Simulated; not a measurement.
System: NiF2, 6 atoms in the cell.

```yaml
crystal:
  lattice:
    - [4.65000, 0.00000, 0.00000]
    - [0.00000, 4.65000, 0.00000]
    - [0.00000, 0.00000, 3.08400]
  atoms:
    - { symbol: Ni, position: [0.00000, 0.00000, 0.00000] }
    - { symbol: Ni, position: [0.50000, 0.50000, 0.50000] }
    - { symbol: F, position: [0.30400, 0.30400, 0.00000] }
    - { symbol: F, position: [0.69600, 0.69600, 0.00000] }
    - { symbol: F, position: [0.80400, 0.19600, 0.50000] }
    - { symbol: F, position: [0.19600, 0.80400, 0.50000] }
```
Lattice in Å, positions in fractions of it.

Level of theory: PBE, plane waves, PAW datasets (generated hard set).

Cutoff 700 eV; k-mesh 4×4×6 Γ-centred; fixed occupations; starting moments Ni1 2, Ni2 -2 μB.

(1) How large is the gap on this mesh, is it direct, and where do the band edges lie (fractions of the reciprocal vectors of this cell)?

(2) List the levels near the gap for spin up at (0.000, 0.000, 0.000), (0.000, 0.250, 0.000), (0.250, -0.500, 0.000), (0.250, -0.500, 0.167), (0.250, -0.500, 0.333), (-0.500, -0.500, 0.000), in eV from the top of the valence band (v1 is the highest filled band, c1 the lowest empty one).

(3) List the levels near the gap for spin down at (0.000, 0.000, 0.000), (0.000, 0.250, 0.000), (0.250, -0.500, 0.000), (0.250, -0.500, 0.167), (0.250, -0.500, 0.333), (-0.500, -0.500, 0.000), in eV from the top of the valence band (v1 is the highest filled band, c1 the lowest empty one).

## Answers

(1) 1.39 eV, indirect from (0.000, 0.000, 0.000) to (-0.500, -0.500, 0.000); the smallest direct gap is 1.45 eV.

(2) 
```json
{"k": "(0.000, 0.000, 0.000)", "v4": "-1.07", "v3": "-0.39", "v2": "-0.06", "v1": "0.00", "c1": "1.96", "c2": "2.03", "c3": "3.39"}
{"k": "(0.000, 0.250, 0.000)", "v4": "-0.91", "v3": "-0.42", "v2": "-0.19", "v1": "-0.06", "c1": "1.88", "c2": "2.01", "c3": "4.18"}
{"k": "(0.250, -0.500, 0.000)", "v4": "-0.92", "v3": "-0.40", "v2": "-0.19", "v1": "-0.10", "c1": "1.58", "c2": "2.01", "c3": "6.40"}
{"k": "(0.250, -0.500, 0.167)", "v4": "-0.91", "v3": "-0.33", "v2": "-0.28", "v1": "-0.16", "c1": "1.67", "c2": "1.85", "c3": "6.90"}
{"k": "(0.250, -0.500, 0.333)", "v4": "-0.98", "v3": "-0.35", "v2": "-0.30", "v1": "-0.23", "c1": "1.64", "c2": "1.87", "c3": "8.02"}
{"k": "(-0.500, -0.500, 0.000)", "v4": "-0.93", "v3": "-0.36", "v2": "-0.07", "v1": "-0.06", "c1": "1.39", "c2": "2.03", "c3": "7.25"}
```

(3) 
```csv
k,v4,v3,v2,v1,c1,c2,c3
"(0.000, 0.000, 0.000)",-1.07,-0.39,-0.06,0.00,1.96,2.03,3.39
"(0.000, 0.250, 0.000)",-0.91,-0.42,-0.19,-0.06,1.88,2.01,4.18
"(0.250, -0.500, 0.000)",-0.92,-0.40,-0.19,-0.10,1.58,2.01,6.40
"(0.250, -0.500, 0.167)",-0.91,-0.33,-0.28,-0.16,1.67,1.85,6.90
"(0.250, -0.500, 0.333)",-0.98,-0.35,-0.30,-0.23,1.64,1.87,8.02
"(-0.500, -0.500, 0.000)",-0.93,-0.36,-0.07,-0.06,1.39,2.03,7.25
```

A gap read on the mesh is an upper bound of this method's gap, since the mesh can miss a band edge. The k-mesh is modest, so these values aren't fully converged in k. One magnetic order was tried; another may lie lower. Semilocal functionals give gaps that mostly lie well below measured ones.
